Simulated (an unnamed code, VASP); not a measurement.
# YN: VASP beside the unnamed code

```xyz
2
Lattice="0.0000 2.6337 2.7549 2.6337 0.0000 2.7549 2.6337 2.6337 0.0000" Properties=species:S:1:pos:R:3 pbc="T T T"
Y     0.0000    0.0000    0.0000
N     1.3169    1.3169    1.3774
```

Change from the starting cell: uniaxial_z strain +4.6%.

Alike in both runs: task single point; functional PBE; k mesh 8 × 8 × 8; occupations fermi-dirac, width 0.02 eV; no spin polarisation.

```csv
,VASP,unnamed code
version,VASP 6.6.1,unnamed code
potentials or method,"VASP PAW PBE potentials, release 64 (Y_sv, N)","plane waves, PAW"
plane-wave cutoff (eV),520,420
valence electrons in the cell,16,16
```

The unnamed code gave:

- gap on the k mesh at the Fermi level (eV): 1.92
- pressure (GPa): -4.1
- largest component of the traceless stress (GPa): 1.40

**Question.** What did VASP give for the same quantities?

**Answer.** gap on the k mesh at the Fermi level (eV): 1.90; pressure (GPa): -4.2; largest component of the traceless stress (GPa): 1.41.

A k mesh can miss the band edges.

How long it took:

|  | VASP | unnamed code |
| --- | --- | --- |
| wall time | not given | 0.85 s |
| run on | 1 core | 4 threads |
| processor | Intel Xeon Platinum 8488C (Sapphire Rapids) | not recorded |
| launch command | `mpirun -np 1 vasp_std > vasp.out` | `dft run input.yaml --threads 4 --pin off --max-ram 3686MiB --backend cpu --events-out ev --progress --plain --runs-dir out` |

Each time is that of a single run on a host shared with other jobs, which can slow it. A time includes anything else that the run computed. The unnamed code was a development build. These times show the scale of the cost.
